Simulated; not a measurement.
Crystal: NiF2.

```xyz
6
Lattice="2.5436 -1.5593 0.0000 2.5436 1.5593 0.0000 -0.0050 0.0000 7.1740" Properties=species:S:1:pos:R:3 pbc="T T T"
Ni    0.0000    0.0000    0.0000
Ni   -0.0025    0.0000    3.5870
F     3.4987    0.0000    1.0363
F     3.4962    0.0000    4.6233
F     1.5859    0.0000    2.5507
F     1.5834    0.0000    6.1377
```

The cell comes from a database or a generator and needn't be the stable form of this composition.

The cell isn't the ideal one: another cell of the same crystal, with 6 atoms.

Base run:

| Property | Result |
| --- | --- |
| Program | unnamed code |
| Functional | PBE |
| Potentials or basis | built-in PAW |
| Cutoff | 420 eV (not typed: the program's choice for these potentials) |
| k mesh | 7 × 7 × 3 |
| Occupations | gaussian, width 0.05 eV |
| Spin | collinear spin, antiferromagnetic start |
| Starting moments | [1.0, -1.0, 0.0, 0.0, 0.0, 0.0] μB |
| Hubbard terms | Ni d U = 7 eV |

Its results: band gap on the k mesh 4.90 eV; pressure 21.3 GPa; net moment 0.00 μB per cell; site moments Ni +1.71, -1.71; F +0.08, -0.08 μB; largest force 1.825 eV/Å.

Problem. The run is repeated on the same cell with these changes: functional from PBE to r2SCAN; cutoff from 420 eV (not typed: the program's choice for these potentials) to 500 eV (not typed: the program's choice for these potentials). What comes out?

Solution. Band gap on the k mesh 5.74 eV; pressure 14.8 GPa; net moment 0.00 μB per cell; site moments Ni +1.76, -1.76; F +0.06, -0.06 μB; largest force 2.016 eV/Å.

r2SCAN gives the wider gap, since meta-GGAs in the generalised Kohn-Sham scheme recover part of the derivative discontinuity.

Caveats: the magnetic or orbital state may not be the lowest; odd divisions of the mesh miss points on the zone boundary, where band edges often lie, so the gap on the mesh can be too wide; forces of over 1 eV/Å show positions far from the minimum, so gaps and moduli don't describe the material at rest; the PAW data sets come from PBE, with cores solved anew for the run's functional, which leaves a small shift of forces and pressure (some runs).

A k mesh can miss the band edges.

Wall-clock times with 6 atoms in the input: PBE+U single point, 51 s; r2SCAN+U single point, 1.8 min. They ran on 2 threads of Intel Xeon at 2.7 GHz. Launch command: `dft run input.yaml --threads 2 --pin off --max-ram 5632MiB --backend cpu --events-out ev --progress --plain --runs-dir out`. The times give a sense of scale, and aren't a controlled comparison. The hosts were shared with other jobs. The program was a development build.
